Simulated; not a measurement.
This run works on a generated trial structure, not on a known crystal.

Input and command of a plane-wave DFT calculation:

```yaml
crystal:
  lattice:
    - [-2.0886681, 2.0886681, 2.44352059]
    - [2.0886681, -2.0886681, 2.44352059]
    - [2.0886681, 2.0886681, -2.44352059]
  atoms:
    - { symbol: Mn, position: [0.5, 0.0, 0.5], spin: 4.0 }
    - { symbol: Mn, position: [0.0, 0.5, 0.5], spin: 4.0 }
    - { symbol: "N", position: [0.0, 0.0, 0.0] }
basis:
  ecutwfc: 420
kpoints:
  mp_grid: { grid: [6, 6, 6] }
hamiltonian:
  xc: pbe
scf:
  occupations: { method: gaussian, width: 0.1 }
  lower_state_search: "off"
output:
  forces: true
  stress: true
  eigenvalues: true
  populations: true
magnetization:
  spin_polarized: true
relax:
  adjacent_minimum: "off"
  f_tol: 0.04
  max_steps: 70
  cell: { stress_tol: 0.4 }
```

```bash
dft run input.yaml --threads 1 --pin off --max-ram 2560MiB --backend cpu --events-out ev --progress --plain --runs-dir out
```

Processor: Intel(R) Xeon(R) Processor @ 2.50GHz (Skylake/Cascade Lake), 1 thread, on a host shared with other jobs.

Estimate time, memory and problem size.

About 64 s, peak memory 0.38 GiB. It solves 26 bands at 30 k points (after reduction by symmetry) with about 725 plane waves (on the last cell), in 71 SCF iterations over 7 ionic steps.
